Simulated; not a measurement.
**Polymorphs of YbRh2**

All numbers below come from DFT PBE, scalar-relativistic, plane waves, PAW. Settings: cutoff 420 eV, Γ-centred meshes spaced at most about 0.3 Å⁻¹, and about 0.25 Å⁻¹ or finer for metals (2π included), Gaussian smearing. Spin is collinear in cells that carry moments; the others ran without spin or lost their moments.

Energies over the elements count from the elements' standard structures at the same level, with no fitted energy shifts.

Temperature and zero-point effects are left out. Larger cells and other orderings weren't all tried, so the list isn't exhaustive. The 4f shell of Yb is treated without a Hubbard U. Another magnetic order may lie lower.

Invented guesses and database cells were relaxed alike, and ends that match in structure, energy and magnetic state were merged. ΔE counts from the first row. Coordination counts all near atoms (those within 1.25 times the shortest distance at each site; a plus sign parts nearer from farther groups). The ends were matched against large subsets of the Crystallography Open Database and the Materials Project, so a missing match doesn't prove that a structure is unreported.

```json
{"#": "1", "reached from": "a cell as deposited in COD", "type and space group": "cubic Laves (C15), Fd-3m (No. 227)", "atoms": "6", "Å³/atom": "17.8", "coordination": "Yb 16, Rh 6+6", "ΔE (meV/atom)": "0", "gap on mesh (eV)": "0.00", "moments": "none", "in databases": "COD"}
{"#": "2", "reached from": "random cell", "type and space group": "P4/mbm (No. 127)", "atoms": "6", "Å³/atom": "19.6", "coordination": "Yb 8+4, Rh 5+4", "ΔE (meV/atom)": "262", "gap on mesh (eV)": "0.00", "moments": "parallel, 0.3 μB", "in databases": "no match"}
{"#": "3", "reached from": "random cell", "type and space group": "P6/mmm (No. 191)", "atoms": "3", "Å³/atom": "18.1", "coordination": "Yb 14, Rh 3+8", "ΔE (meV/atom)": "275", "gap on mesh (eV)": "0.00", "moments": "parallel, 0.3 μB", "in databases": "no match"}
```

The lowest: Space group Fd-3m (No. 227), cubic, a = 7.525 Å. Yb has 12 Rh at 3.12 Å and 4 Yb at 3.26 Å; Rh has 6 Rh at 2.66 Å and 6 Yb at 3.12 Å. Its energy over the elements is −0.54 eV/atom. It is a structure that the Crystallography Open Database (COD) lists.

```xyz
6
Lattice="0.0000 3.7624 3.7624 3.7624 0.0000 3.7624 3.7624 3.7624 0.0000" Properties=species:S:1:pos:R:3 pbc="T T T"
Yb    0.0000    0.0000    0.0000
Yb    1.8812    1.8812    1.8812
Rh    4.7030    4.7030    4.7030
Rh    2.8218    2.8218    4.7030
Rh    2.8218    4.7030    2.8218
Rh    4.7030    2.8218    2.8218
```

The second: Space group P4/mbm (No. 127), tetragonal, a = 5.115 Å, c = 4.502 Å. Yb is surrounded by 8 Rh at 2.94 Å and 4 Yb at 3.62 Å; Rh is surrounded by 5 Rh at 2.56–2.67 Å and 4 Yb at 2.94 Å. Counting all near atoms, the first has Yb 16, Rh 6+6 and the second has Yb 8+4, Rh 5+4. Cells relaxed within their symmetry can be saddle points. Some candidate types were left out of the draw beforehand, so a known form may be missing.
